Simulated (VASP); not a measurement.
CrN:

```
Cr N
1.0
     2.89625    0.00000    0.00000
    -1.44812    2.50822    0.00000
     0.00000    0.00000    2.82659
Cr N
1 1
Cartesian
  0.0000 0.0000 0.0000
  1.4481 0.8361 1.4133
```

The cell comes from a database or a generator and needn't be the stable form of this composition.

- Program: VASP 6.6.1
- Task: relaxation of cell and atoms
- Functional: r2SCAN
- Dispersion: D4
- Potentials or basis: VASP PAW PBE potentials, release 64 (Cr_pv, N)
- Cutoff: 600 eV
- k mesh: 11 × 11 × 9
- Occupations: gaussian, width 0.05 eV
- Spin: collinear spin, ferromagnetic start
- Starting moments: [3.0, 0.0] μB

At the start: pressure -50.2 GPa; volume 10.27 Å³/atom.

**Question.** Where does the relaxation end?

**Answer.** Over 14 steps the energy falls by 471.3 meV/atom and the volume is 7.94 Å³/atom (-22.6 %); space group P-6m2 (No. 187, to 0.05 Å); moment 0.53 μB per cell.

Step by step:
```tsv
step	energy change (eV)	largest force (eV/Å)	pressure (GPa)	volume (Å³)
1	0.0000	0.0000	-50.19	20.53
2	0.6955	0.0000	172.03	12.36
3	-0.9285	0.0000	-7.18	16.27
4	-0.9335	0.0000	-2.94	16.08
5	-0.9341	0.0000	-1.10	16.00
6	-0.9337	0.0000	0.68	15.92
7	-0.9415	0.0000	2.28	15.76
8	-0.9420	0.0000	2.06	15.79
9	-0.9415	0.0000	-2.57	15.99
10	-0.9426	0.0000	0.08	15.88
11	-0.9426	0.0000	0.11	15.88
12	-0.9423	0.0000	-1.27	15.93
13	-0.9426	0.0000	0.01	15.88
14	-0.9426	0.0000	-0.06	15.89
```

Final structure:
```xyz
2
Lattice="2.6706 0.0000 0.0000 -1.3353 2.3128 0.0000 0.0000 0.0000 2.5722" Properties=species:S:1:pos:R:3 pbc="T T T"
Cr    0.0000    0.0000    2.5722
N     1.3353    0.7709    1.2861
```

Caveat: the volume moved by over 15 % at a fixed basis, so the end points are rough; the PAW data sets were made with another functional, which shifts forces and pressure a little; a cell with one magnetic atom can't hold antiferromagnetic order, which such compounds often take; pairwise dispersion overbinds metals, which lowers pressure and volume.

The r2SCAN+D4 cell relaxation behind this (2 atoms in its input) took 12 min (wall time) on one MPI rank of Intel Xeon 6975P-C (Granite Rapids). Launch command: `mpirun -np 1 vasp_std > vasp.out`. The host was shared with other jobs.
